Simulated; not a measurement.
**Photoemission of Si(111) with SiCl3 on 25 % of the top atoms and H on the rest**

Wanted: the XPS lines and the band structure of Si(111) with SiCl3 on 25 % of the top atoms and H on the rest.

Method: DFT, PBE, plane-wave PAW, scalar-relativistic; PAW set soft_1.

This is a report of a sequence of runs, with most program output left out.

## (1) Set-up

The cell holds 35 atoms: 3 Cl, 25 Si and 7 H. Its edges and angles: a = 7.679 Å, b = 7.679 Å, c = 25.368 Å, α = 90.0°, β = 90.0°, γ = 60.0°. It derives from Si. How the cell was made: terminated face; group: SiCl3; share of top atoms: 0.25; rest: H; oxygen in back bonds: 0; lower face: H. Regions: ad, 7 atoms (1 Si, 3 Cl and 3 H); L1, 4 atoms (4 Si); L2, 4 atoms (4 Si); L3, 4 atoms (4 Si); mid, 4 atoms (4 Si); rest, 12 atoms (8 Si and 4 H). Vacuum lies along c.

## (2) Relaxation

The cut or typed positions aren't at rest, and spectra shift with geometry, so the relaxation comes first. 12 atoms are held to stand for the bulk. A dipole correction cancels the field between unlike faces.

The input, input.yaml:

```yaml
crystal:
  lattice:
    - [7.6791796437, 0.0, 0.0]
    - [3.8395898218, 6.6503646517, 0.0]
    - [0.0, 0.0, 25.3684769138]
  atoms:
    - { symbol: Cl, position: [5.7425e-05, 0.251710412, 0.724066998] }
    - { symbol: Cl, position: [0.748232874, 5.6001e-05, 0.724066998] }
    - { symbol: Cl, position: [0.251711836, 0.748233586, 0.724066998] }
    - { symbol: Si, position: [0.0, 0.0, 0.697076808] }
    - { symbol: H, position: [0.5, 0.0, 0.665541608] }
    - { symbol: H, position: [0.0, 0.5, 0.665541608] }
    - { symbol: H, position: [0.5, 0.5, 0.665541608] }
    - { symbol: Si, position: [0.0, 0.0, 0.611537577] }
[... 23 atom lines left out ...]
    - { symbol: H, position: [0.0, 0.0, 0.275933002] }
    - { symbol: H, position: [0.5, 0.0, 0.275933002] }
    - { symbol: H, position: [0.0, 0.5, 0.275933002] }
    - { symbol: H, position: [0.5, 0.5, 0.275933002] }
kpoints:
  mp_grid: { grid: [3, 3, 1] }
scf:
  occupations: { method: fermi_dirac, width: 0.02 }
  n_extra_bands: 25
hamiltonian:
  xc: pbe
  pseudopotentials: { kind: paw, paw: { folder: soft_1 } }
output:
  forces: true
  write_potential: true
  volumetric_format: []
efield:
  axis: 3
  dipole_correction: true
relax:
  f_tol: 0.03
  max_steps: 70
  constraints: [{ sites: [23, 24, 25, 26, 27, 28, 29, 30, 31, 32, 33, 34] }]
```

The run is started by

```bash
$ dft run input.yaml --threads 8 --pin off --max-ram 22528MiB --backend cpu --events-out ev --progress --plain --runs-dir out
```

It took 61 s on 8 threads of AMD EPYC 7B13 (Zen 3), shared host; peak memory 2 GiB; 7.3 min of CPU time.

The steps of the relaxation:

```csv
step,energy less that of the first step (eV),largest force component (eV/Å)
1,0.0000,2.8890
2,-0.7822,1.0305
3,-0.9718,0.5304
4,-0.9672,0.8214
5,-0.9955,0.0351
6,-0.9963,0.0134
7,-0.9967,0.0294
8,-1.0002,0.0801
9,-1.0037,0.3085
10,-1.0130,0.4161
11,-1.0493,0.0574
12,-1.0493,0.0577
13,-1.0649,0.0369
14,-1.0662,0.2220
15,-1.0547,0.2439
16,-1.0722,0.0066
```

Relaxation steps 4, 15 were tried and not accepted.

Forces are held to the 3 operations that the run works with; a distortion that breaks them can't arise in this run.

The atoms that moved most (Å):

```csv
atom,dx,dy,dz,length
Cl3,-0.980,-0.234,0.383,1.078
Cl2,0.288,0.965,0.383,1.078
Cl1,0.692,-0.732,0.383,1.078
Si4,0.000,0.000,0.283,0.283
H5,0.002,-0.050,0.137,0.146
H7,0.043,0.026,0.137,0.146
H6,-0.044,0.024,0.137,0.146
Si8,0.000,0.000,0.071,0.071
```

This step gave:

```
free energy                                                         : -19248.5449 eV
Fermi energy                                                        : 0.4243 eV
symmetry operations                                                 : 3
gap on the k-mesh                                                   : 1.137 eV
ionisation potential, upper face                                    : 5.405 eV
upper vacuum level less the lowest empty level (Kohn–Sham affinity) : 4.268 eV
ionisation potential, lower face                                    : 4.692 eV
```

The relaxation ends 31 meV an atom lower, with a largest force component of 0.0066 eV/Å on the free atoms.

## (3) Layer-resolved bands, DOS and potential

This is the main run. States are solved along the surface zone's path and weighed by where they lie along the normal, since photoemission sees the top layers. The cell holds 4 small cells, so the bands are unfolded.

The input, input.yaml:

```yaml
crystal:
  lattice:
    - [7.6791796437, 0.0, 0.0]
    - [3.8395898218, 6.6503646517, 0.0]
    - [0.0, 0.0, 25.3684769138]
  atoms:
    - { symbol: Cl, position: [0.1452202857, 0.1416829288, 0.739177387] }
    - { symbol: Cl, position: [0.7130967854, 0.1452202857, 0.739177387] }
    - { symbol: Cl, position: [0.1416829288, 0.7130967854, 0.739177387] }
    - { symbol: Si, position: [0.0, 0.0, 0.7082311348] }
    - { symbol: H, position: [0.5039675167, -0.0075306771, 0.6709458052] }
    - { symbol: H, position: [-0.0075306771, 0.5035631604, 0.6709458052] }
    - { symbol: H, position: [0.5035631604, 0.5039675167, 0.6709458052] }
    - { symbol: Si, position: [0.0, 0.0, 0.6143508502] }
[... 23 atom lines left out ...]
    - { symbol: H, position: [0.0, 0.0, 0.275933002] }
    - { symbol: H, position: [0.5, 0.0, 0.275933002] }
    - { symbol: H, position: [0.0, 0.5, 0.275933002] }
    - { symbol: H, position: [0.5, 0.5, 0.275933002] }
kpoints:
  mp_grid: { grid: [3, 3, 1] }
scf:
  occupations: { method: fermi_dirac, width: 0.02 }
  n_extra_bands: 39
hamiltonian:
  xc: pbe
  pseudopotentials: { kind: paw, paw: { folder: soft_1 } }
output:
  forces: true
  write_potential: true
  volumetric_format: []
  dos:
    projected:
      site_lists:
        adsorbate: [3, 0, 1, 2, 4, 5, 6]
        layer_1: [7, 8, 9, 10]
        layer_2: [11, 12, 13, 14]
        layer_3: [15, 16, 17, 18]
        middle: [19, 20, 21, 22]
        other_layers: [23, 24, 25, 26, 27, 28, 29, 30, 31, 32, 33, 34]
    de: 0.05
    e_range: [-30, 12]
    method: { smearing: { sigma: 0.12, scheme: gaussian } }
  eigenstates:
    kpoints:
      - [0.33333333, -0.33333333, 0.0]
      - [0.25, -0.375, 0.0]
      - [0.16666667, -0.41666667, 0.0]
      - [0.08333333, -0.45833333, 0.0]
      - [0.0, 0.5, 0.0]
      - [-0.08333333, 0.45833333, 0.0]
      # [... 29 more points ...]
      - [0.25, 0.5, 0.0]
      - [0.29166667, -0.41666667, 0.0]
    e_range: [-8.0, 6.0]
    unfold:
      supercell_matrix: [[2, 0, 0], [0, 2, 0], [0, 0, 1]]
      layers:
        axis: 3
        edges: [0.118257, 0.361459, 0.411024, 0.604087, 0.642646, 0.896851]
efield:
  axis: 3
  dipole_correction: true
```

It took 1.9 min on 8 threads; peak memory 7.2 GiB; 15 min of CPU time.

Numbers from this step:

```
Fermi energy                                   : 0.4190 eV
zero of energy                                 : valence-band maximum
share of occupied states in no projected shell : 0.0112 of the occupied states in the window
ionisation potential, lower face               : 4.691 eV
```

A(k,E), total over k along the path and E. Zero: valence-band maximum.

Values in eV⁻¹, 12 rows by 16 columns, each cell a mean:
```
2.4 2.9 4.3 4.3 3.5 3.6 2.1 2.5 4.8 3.0 2.4 1.9 1.5 1.1 2.8 2.6
0.8 1.3 2.2 3.2 4.2 4.5 5.7 5.5 3.3 2.3 1.7 1.9 2.1 2.8 2.3 0.9
2.6 2.2 1.9 1.9 2.2 3.2 3.1 3.2 2.7 1.9 2.0 1.7 1.3 2.3 2.1 2.6
0.2 0.2 0.1 0.1 0.1 0.2 0.9 0.5 0.4 1.1 1.7 2.2 2.6 1.5 0.7 0.2
0.0 0.0 0.1 0.1 0.1 0.2 1.0 0.6 0.2 0.1 0.1 0.2 0.2 0.1 0.1 0.0
0.1 0.1 0.1 0.4 1.3 3.1 4.5 4.2 2.2 1.1 0.7 0.2 0.2 0.1 0.1 0.1
0.5 1.0 1.1 2.2 3.0 3.0 1.3 2.0 3.2 2.8 2.6 2.6 2.5 1.8 0.9 0.4
2.8 2.6 3.5 2.9 2.6 1.3 0.9 1.0 2.0 2.2 2.3 2.6 2.5 3.0 2.8 2.8
3.5 3.7 3.0 2.7 1.9 1.3 1.3 1.3 1.5 2.4 2.2 1.9 2.2 2.6 3.6 3.5
1.2 0.8 0.9 1.0 0.5 0.5 0.6 0.5 0.5 0.8 1.2 0.9 0.7 0.6 0.7 1.2
0.8 1.4 1.7 1.4 1.2 1.1 1.1 1.1 1.2 1.3 1.6 1.5 0.7 0.7 0.7 0.7
1.8 1.3 1.1 0.9 0.9 0.9 0.9 0.9 0.9 0.9 1.0 1.5 1.9 1.9 1.7 1.8
```
Columns: k along the path (Å⁻¹) from 0 to 2.58; rows upwards: E (eV) from -7.13 to 5.04.

A(k,E), top over k along the path and E. Zero: valence-band maximum.

Ten even steps from '_' (0.01 eV⁻¹) to '@' (1.26 eV⁻¹), each cell a mean:
```
==----------====++****##########++==----::::::..::::----====
==========--------------------------------::----::::------==
::::::::::----::::::----------::::::::::----------------::::
....::::........::::::------::::::::::::::------------::....
--::::..::::::::::::........................____......::----
........________________..______________....................
______________________________________________....__________
____________________________________________________________
____________________________________________________________
____________________________________________________________
____________________..........______________________________
__________....__........................____________________
____..______........__________......____................____
**++++++++++++==--::::::::::::::--========--------======++**
**##******++++++**##%%@@@@@@%%%%##++**##%%@@%%%%%%########**
%%%%########%%%%####****++****####%%##**++******########%%%%
----========--==========++++==============++++++++++++====--
............::................................__________....
------========++++==----------====++==--==--------====------
==============----------------------========================
______....__............................__..________________
____________________________________________________________
```
Columns: k along the path (Å⁻¹) from 0 to 2.58; rows upwards: E (eV) from -7.13 to 5.04.

A(k,E), middle over k along the path and E. Zero: valence-band maximum.

Ten even steps from '0' (0.02 eV⁻¹) to '9' (3.21 eV⁻¹), each cell a mean:
```
223545344521111462111110001332
112477763252113654333333202221
001124656769998643222222343300
012111134567776532221111126210
543344444565345432232100232245
112110000003431133224544332221
000000000000000001222233420000
000000000000000000001222000000
000000000000110000000000000000
000000000135664210000000000000
000000023457886422220000000000
000022235665236764433332200000
122101453330001334333444443221
543356423300000232224433323345
222343233100000022112233454322
223322221100000012210111113322
443321220000000001211111112344
100002100000000000120000000001
000021000000000000002000000000
001211000000000000011200000000
442111111111111111111234444444
110121000000000000002111111111
```
Columns: k along the path (Å⁻¹) from 0 to 2.58; rows upwards: E (eV) from -7.13 to 5.04.

A(k,E), bottom over k along the path and E. Zero: valence-band maximum.

Ten even steps from '_' (0.01 eV⁻¹) to '@' (2.22 eV⁻¹), each cell a mean:
```
--::::----==--++++++::......::--**==----::....______..------
::::::--++++++==--==##--::::++%%**--::::::::::::..__::--::::
__......::--========++%%@@@@**==::::......::::::::----::..__
____..______..::--==------------::......____......::--..____
::::......::::::::::----::----::::....::..______..::....::::
______________________..::..____..::::::--------::......____
____________________________________..........::..__________
____________________________________________________________
____________________________________________________________
____________________::==++==::....__________________________
______________..::--==========--::......____________________
________......::------::....::--::----::::........__________
__....______--::..::..________::........::------::::......__
::......--==::..::..____________::................::......::
....::----::..--..______________..::..............::--::....
--====--::::--..________..________..::::............::--==--
==------::..__________________________..::----------------==
____________________________________________________________
____________............____..........______________________
______........______..........______........________________
..........__..................................::::::::::::::
________....____________________________......______________
```
Columns: k along the path (Å⁻¹) from 0 to 2.58; rows upwards: E (eV) from -7.13 to 5.04.

Peaks of A(k,E) at the labelled points: for each region the eleven nearest the zero at most, each over 6 % of that point's highest, less those above the energy where the solved bands run out; weight and spread sum the levels within three half widths or 0.3 eV, so near peaks share levels. Peaks of the spectral function, the first 40 of 132 rows:

```csv
point,weight on,E (eV),A (1/eV),weight near the peak,rms spread of levels (eV)
K,total,-3.98,6.314,2.277,0.087
K,total,-3.94,6.351,2.277,0.087
K,total,-3.62,5.153,2.408,0.151
K,total,-3.2,2.488,1.293,0.133
K,total,-3.04,3.847,1.192,0.084
K,total,-2.6,3.161,0.717,0.057
K,total,-2.26,7.976,2.095,0.054
K,total,2.38,7.555,2.926,0.121
K,total,2.62,4.488,2.954,0.123
K,total,3.52,1.69,0.565,0.115
K,total,3.74,0.835,0.565,0.165
K,top,-4.38,0.406,0.129,0.086
K,top,-4.02,0.716,0.199,0.112
K,top,-3.62,1.895,0.675,0.081
K,top,-3.04,1.953,0.484,0.038
K,top,-2.6,1.704,0.44,0.042
K,top,-2.28,0.469,0.15,0.123
K,top,2.38,1.096,0.347,0.099
K,top,3.52,0.617,0.222,0.115
K,top,3.74,0.284,0.213,0.167
K,top,4.1,0.345,0.173,0.175
K,top,4.42,0.954,0.472,0.149
K,middle,-4.38,2.621,0.645,0.031
K,middle,-4.02,2.47,0.65,0.054
K,middle,-3.6,1.094,0.266,0.058
K,middle,-3.22,0.874,0.389,0.121
K,middle,-3.04,1.086,0.369,0.089
K,middle,-2.6,0.981,0.199,0.071
K,middle,-2.26,4.493,1.168,0.035
K,middle,2.38,3.736,1.466,0.122
K,middle,2.62,2.203,1.479,0.124
K,middle,3.5,0.373,0.121,0.121
K,middle,4.42,1.226,0.607,0.137
K,bottom,-4.38,0.65,0.141,0.02
K,bottom,-3.92,2.55,0.66,0.041
K,bottom,-3.62,1.377,0.891,0.142
K,bottom,-3.22,0.753,0.246,0.092
K,bottom,-3.04,0.539,0.244,0.088
K,bottom,-2.26,1.339,0.343,0.04
K,bottom,2.38,1.135,0.475,0.124
```

The DOS has structure finer than the step of the table below, so its rows give means over 1 eV, whole bins alone (the curve runs from -18.5 to 4.79 eV). Peaks (eV: height): total -6.5: 31.4, -4.0: 28.4, 3.5: 28.6, 4.3: 38.6; Si 3p -4.0: 19.0, -2.2: 23.6, -1.6: 23.5, 4.3: 21.0; Si 3s -10.6: 8.90, -9.5: 8.76, -9.0: 11.4, -6.5: 13.0; Cl 3p -5.5: 11.6, -3.6: 9.14, -2.9: 7.98; H 1s -6.5: 2.27, -5.5: 2.25, -4.0: 3.89, 3.5: 1.78.

Table of DOS by E, zero at the valence-band maximum; means over each step; values in states/eV/cell:

```csv
E (eV),total,Si 3p,Si 3s,Cl 3p,H 1s,Cl 3s
-18,0,0,0,0,0,0
-17,1.87,0.0746,0.319,0.0500,0.00246,1.42
-16,4.11,0.442,0.0218,0.0189,0.00399,3.61
-15,0.0130,0.00142,0,5.1e-5,1.1e-5,0.0114
-14,0,0,0,0,0,0
-13,0,0,0,0,0,0
-12,0.152,0.00725,0.140,4.7e-5,0.00304,7.2e-5
-11,3.93,0.691,3.09,0.00311,0.102,0.00484
-10,7.15,1.71,5.11,0.0212,0.230,0.0203
-9,9.40,2.33,6.26,0.247,0.374,0.116
-8,5.95,1.46,3.37,0.489,0.400,0.178
-7,8.48,3.57,4.00,0.137,0.654,0.0261
-6,11.3,4.75,3.59,1.87,0.844,0.105
-5,5.28,2.02,0.981,1.59,0.528,0.0826
-4,18.1,9.94,1.28,4.60,1.99,0.0103
-3,21.8,13.5,0.899,6.08,1.11,0.00439
-2,19.8,17.5,0.683,0.783,0.573,0.00272
-1,8.79,8.02,0.144,0.119,0.359,0.00170
0,1.87,1.82,1.6e-4,0.00158,2.1e-5,8.1e-5
1,2.03,1.16,0.533,0.00610,0.0373,4.1e-4
2,11.7,6.31,3.03,0.164,0.322,0.0192
3,19.5,11.0,3.42,0.424,0.807,0.0704
4,27.2,15.2,2.92,0.504,0.957,0.107
```

Simulated valence spectra by photon energy, shown to 13 eV, since a deeper line would dwarf them at some energies; the 100 % can be that line's tail at the edge; this run's widths, added to any smearing of the DOS itself: Gaussian 0.6 eV, Lorentzian 0.05 eV. The intensity by binding energy, zero at the valence-band maximum; values in % of the maximum within 13 eV:

```csv
binding energy (eV),21.2 eV,60 eV,600 eV,1486.7 eV,8047.8 eV
-1.0,0.127,0.183,0.193,0.210,0.126
-0.5,0.230,0.476,0.513,0.531,0.249
0.0,0.836,2.63,2.86,2.86,1.08
0.5,2.31,6.99,7.35,7.33,2.80
1.0,8.58,18.7,18.9,19.3,8.61
1.5,13.1,28.9,30.1,31.6,15.7
2.0,21.1,39.0,40.8,42.6,21.5
2.5,65.7,74.7,74.8,75.6,34.7
3.0,99.7,99.6,99.6,99.7,44.7
3.5,95.5,92.8,91.7,93.2,45.0
4.0,74.1,73.3,71.7,74.4,38.8
4.5,26.0,29.0,28.7,32.0,21.2
5.0,19.0,21.1,21.8,26.2,21.2
5.5,67.7,72.2,71.2,81.6,60.4
6.0,23.3,30.5,37.0,51.6,53.6
6.5,11.9,23.4,36.6,60.1,75.4
7.0,6.48,12.4,19.9,33.6,43.3
7.5,7.00,12.6,19.0,31.7,40.5
8.0,10.4,17.9,26.8,44.1,55.9
8.5,12.0,23.3,36.1,60.8,78.5
9.0,8.62,21.6,39.4,71.1,97.6
9.5,5.57,17.3,35.7,66.4,93.4
10.0,3.67,12.1,25.1,47.1,66.8
10.5,2.70,9.61,21.3,40.5,58.0
11.0,1.22,5.33,12.4,24.0,34.7
11.5,-,2.49,6.23,12.2,17.9
12.0,-,0.370,0.829,1.59,2.29
12.5,-,0.143,0.239,0.417,0.566
```

(Continued in part 2 of 2.)

[Logs are printed without paths, hosts, clocks, repeated set-up lines and the standing remarks that a program may print on its own settings, such as how far it seeks lower states.]

[Hosts, paths, dates, database ids (printed as entryN), source tags and the programs' standing remarks are cut or masked in the printed files.]

[Maps of the electrostatic potential energy from the program leave out the sawtooth potential of an applied field or a dipole correction, so their vacuum need not be flat; work functions include it.]
